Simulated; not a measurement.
**5 guesses for HfNb₂F and where they end**

All numbers below come from DFT PBE, scalar-relativistic, plane waves, PAW. Settings: cutoff 420 eV, Γ-centred meshes spaced at most about 0.3 Å⁻¹, and about 0.25 Å⁻¹ or finer for metals (2π included), Gaussian smearing. No spin polarisation in the final relaxations.

Each guess was relaxed in cell and atoms at zero pressure, within the symmetry of its start. Temperature and zero-point effects are left out. Coordination counts Hf or Nb atoms around F (for each partner element, those within 1.25 times its shortest distance or 1.15 times the sum of covalent radii, where it is the nearest in units of that sum or under 1.3; a plus sign parts groups by distance over the sum of covalent radii).

```
guess     made from  start group  V start (Å³/atom)  end group  V end (Å³/atom)  coordination at the end  gap on mesh (eV)  E over the lowest end (meV/atom)
    1   random cell       P6/mmm               15.3     P6/mmm             21.7                      F 2                 0                               818
    2    CsHF2 type       P4/mmm               14.8     P4/mmm             18.3                      F 2                 0                                 0
    3   NaLi2N type         Cmmm               16.2       Cmmm             23.1                      F 2                 0                               711
    4  NaYbSe2 type         R-3m               15.6          ?                ?                        ?                 ?                                 ?
    5   random cell       P6/mmm               31.5     P6/mmm             19.2                    F 2+6                 0                               693
```

Guess 4 as it starts:

```yaml
crystal:
  lattice:
    - [1.74152, 1.00547, 5.94472]
    - [-1.74152, 1.00547, 5.94472]
    - [0.00000, -2.01093, 5.94472]
  atoms:
    - { symbol: Hf, position: [0.50000, 0.50000, 0.50000] }
    - { symbol: Nb, position: [0.24238, 0.24238, 0.24238] }
    - { symbol: Nb, position: [0.75762, 0.75762, 0.75762] }
    - { symbol: F, position: [0.00000, 0.00000, 0.00000] }
```

Question: Predict the end of this guess and its energy over the lowest end.

Answer: It ends in space group R-3m (No. 166), with a = 2.924 Å, c = 27.317 Å, 16.9 Å³/atom and no gap. It lies 194 meV/atom over the lowest end, above guess 2 and below guess 5. Counting Hf or Nb atoms around F, this end has F 6 and the lowest (guess 2) has F 2.

```yaml
crystal:
  lattice:
    - [1.46205, 0.84412, 9.10569]
    - [-1.46205, 0.84412, 9.10569]
    - [0.00000, -1.68823, 9.10569]
  atoms:
    - { symbol: Hf, position: [0.50000, 0.50000, 0.50000] }
    - { symbol: Nb, position: [0.26300, 0.26300, 0.26300] }
    - { symbol: Nb, position: [0.73700, 0.73700, 0.73700] }
    - { symbol: F, position: [0.00000, 0.00000, 0.00000] }
```

The zero of energy is the elements' standard structures at the same level (F₂ as a molecule); no fitted shifts are applied.

Question: Is the lowest end bound against the elements?

Answer: Yes: its formation energy is −0.54 eV/atom. It lies below the elements, which doesn't yet make it stable against other compounds or structures.

These runs have no spin–orbit coupling, which can matter for Hf. In P4/mmm, R-3m, P6/mmm at 19.2 Å³/atom, Cmmm, P6/mmm at 21.7 Å³/atom an odd number of electrons in the primitive cell allows no gap without spin; a larger cell or a magnetic state could open one. A magnetic state wasn't ruled out in cells without spin, among them P4/mmm, R-3m, P6/mmm at 19.2 Å³/atom, Cmmm, P6/mmm at 21.7 Å³/atom. Cells relaxed within their symmetry can be saddle points. A lower structure may well exist outside this small set. Some types were kept out of the candidates beforehand, so the set may lack a known form.

Timing: 5 of the runs behind this (PBE cell relaxation; inputs of 4 atoms) needed 26 s to 3.6 min of wall time each (median 37 s), on one thread of AMD EPYC 9R45 (Zen 5). Launch command: `dft run input.yaml --threads 1 --pin off --max-ram 2560MiB --backend cpu --events-out ev --progress --plain --runs-dir out`. The hosts were shared, and the program was a development build.
